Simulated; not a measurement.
Put Al2Pt in Fm-3m (No. 225): Al on 8c; Pt on 4a. The guess for Al2Pt was made by a generator: species swapped into a database cell of CeO2, with Pt on the Ce sites and Al on the O sites.

Level of theory: DFT PBE, scalar-relativistic, plane waves, PAW. Cutoff 420 eV, Γ-centred mesh, Gaussian smearing, no spin polarisation.

Energies over the elements count from the elements' standard structures at the same level, with no fitted energy shifts.

Question: Give the relaxed lattice parameters and positions.

Answer:

Space group Fm-3m (No. 225). a = 5.946 Å, b = 5.946 Å, c = 5.946 Å, α = 90.00°, β = 90.00°, γ = 90.00°
```
atom  site  symmetry       x       y       z
  Al    8c      -43m  0.2500  0.7500  0.7500
  Pt    4a      m-3m  0.0000  0.0000  0.0000
```

It has the fluorite type. Al has 4 Pt at 2.57 Å and 6 Al at 2.97 Å; around Pt lie 8 Al at 2.57 Å.

Question: And its energy and gap?

Answer: The energy over the elements is −0.88 eV/atom and the gap on the 10×10×10 mesh of the 3-atom cell is 0 eV (a metal). A negative formation energy is needed for stability but isn't enough: competing phases decide.

The last run used Gaussian smearing of 0.10 eV. Spin–orbit coupling, which can matter for Pt, is left out. A later test with randomly moved atoms came back to the same energy, though modes that don't fit the test's cell weren't probed.

Of two of the runs behind this (PBE cell relaxation; inputs of 3 atoms), the shorter took 2 s of wall time and the longer 3.5 s, on one thread of AMD EPYC 9R45 (Zen 5). Launch command: `dft run input.yaml --threads 1 --pin off --max-ram 2560MiB --backend cpu --events-out ev --progress --plain --runs-dir out`. The hosts were shared with other jobs. The program was a development build.
